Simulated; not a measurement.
The calculation used DFT PBE, scalar-relativistic, plane waves, PAW. Settings: cutoff 420 eV, Γ-centred meshes spaced at most about 0.3 Å⁻¹, and about 0.25 Å⁻¹ or finer for metals (2π included), Gaussian smearing. No spin polarisation.

Each guess is relaxed in cell and atoms at zero pressure, on a coarse mesh first where it starts far from rest and then on a converged one. The steps can't lower the symmetry of the start, but it can rise. Energies are static (0 K, no zero-point motion).

Two unrelaxed guesses for HfBi2O2:

A.

Space group I4/mmm (No. 139). a = 5.788 Å, b = 5.788 Å, c = 6.810 Å, α = 90.00°, β = 90.00°, γ = 90.00°
```csv
atom,site,symmetry,x,y,z
Hf,2a,4/mmm,0.0000,0.0000,0.0000
Bi,4d,-4m2,0.0000,0.5000,0.2500
O,4c,mmm.,0.0000,0.5000,0.0000
```

B.

Space group I4/mmm (No. 139). a = 3.712 Å, b = 3.712 Å, c = 13.231 Å, α = 90.00°, β = 90.00°, γ = 90.00°
| atom | site | symmetry | x | y | z |
| --- | --- | --- | --- | --- | --- |
| Hf | 2a | 4/mmm | 0.0000 | 0.0000 | 0.0000 |
| Bi | 4e | 4mm | 0.0000 | 0.0000 | 0.3302 |
| O | 4e | 4mm | 0.0000 | 0.0000 | 0.1399 |

**Question.** Where do they end, and which end is lower?

**Answer.** A ends lower, by 0.42 eV/atom. A: I4/mmm at 22.8 Å³/atom → I4/mmm at 20.7 Å³/atom; B: I4/mmm at 18.2 Å³/atom → I4/mmm at 21.1 Å³/atom. Counting O atoms around Bi and Hf (those within 1.25 times the shortest such distance or 1.15 times the sum of covalent radii; the shortest distance is added where it is long for a bond), the end of A has Hf 4, Bi 2 from 2.8 Å and the end of B has Hf 2, Bi 5 from 2.9 Å. End of A. Conventional cell: a = 4.291 Å, c = 11.265 Å. Hf is surrounded by 4 O at 2.15 Å and 8 Bi at 3.54 Å; around Bi lie 2 O at 2.82 Å, 4 Bi at 3.03 Å and 4 Hf at 3.54 Å; around O lie 2 Hf at 2.15 Å and 2 Bi at 2.82 Å. End of B. Conventional cell: a = 4.040 Å, c = 12.907 Å. Hf has 2 O at 1.99 Å and 8 Bi at 3.26 Å; Bi has 5 O at 2.89 Å, 1 Bi at 3.14 Å and 4 Hf at 3.26 Å; O has 1 Hf at 1.99 Å and 5 Bi at 2.89 Å.

Ends held by symmetry can be saddle points. Neither end is the lowest form computed: that has space group P-6m2 (No. 187) and lies 254 meV/atom below the better end. These runs have no spin–orbit coupling, which can matter for Bi and Hf. Some structure types and database cells were kept out of the candidates from the start, so a known form may be missing.
